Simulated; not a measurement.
# VF2: the cost of one run

Method: reference: DFT r2SCAN, plane waves, PAW, scalar-relativistic, collinear spin.

## Step 1: The structure to begin with

It takes space group P4_2/mnm (No. 136, tetragonal). Conventional cell: a = 4.879 Å, b = 4.879 Å, c = 3.207 Å, α = 90.00°, β = 90.00°, γ = 90.00°. V (site symmetry mmm) is surrounded by 6 F at 2.10 Å. Around F (site symmetry m2m) lie 3 V at 2.10 Å.

As a file:

```
V F
1.0
     4.87912    0.00000    0.00000
     0.00000    4.87912    0.00000
     0.00000    0.00000    3.20729
V F
2 4
Direct
  0.00000 0.00000 0.00000
  0.50000 0.50000 0.50000
  0.30400 0.30400 0.00000
  0.69600 0.69600 0.00000
  0.80400 0.19600 0.50000
  0.19600 0.80400 0.50000
```

## Step 2: Reference

The input, input.yaml:

```yaml
crystal:
  lattice:
    - [4.87911533, 0.0, 0.0]
    - [0.0, 4.87911533, 0.0]
    - [0.0, 0.0, 3.20729464]
  atoms:
    - { symbol: V, position: [0.0, 0.0, 0.0], spin: 2.3 }
    - { symbol: V, position: [0.5, 0.5, 0.5], spin: 2.3 }
    - { symbol: F, position: [0.304, 0.304, 0.0] }
    - { symbol: F, position: [0.696, 0.696, 0.0] }
    - { symbol: F, position: [0.804, 0.196, 0.5] }
    - { symbol: F, position: [0.196, 0.804, 0.5] }
kpoints:
  mp_grid: { grid: [4, 4, 6], shift: [0, 0, 0] }
magnetization:
  spin_polarized: true
scf:
  occupations: { method: gaussian, width: 0.0423 }
hamiltonian:
  pseudopotentials: { kind: paw }
  xc: r2scan
basis:
  ecutwfc: 500
output:
  forces: true
  stress: true
  eigenvalues: true
relax:
  max_steps: 40
  cell: {}
```

Command:

```console
dft run input.yaml --threads 1 --pin off --max-ram 2560MiB --backend cpu --events-out ev --progress --plain --runs-dir out
```

Q: Estimate wall time and peak memory on 1 thread of Arm Neoverse V2, shared host.

About 1.8 min, with a peak of 0.58 GiB.
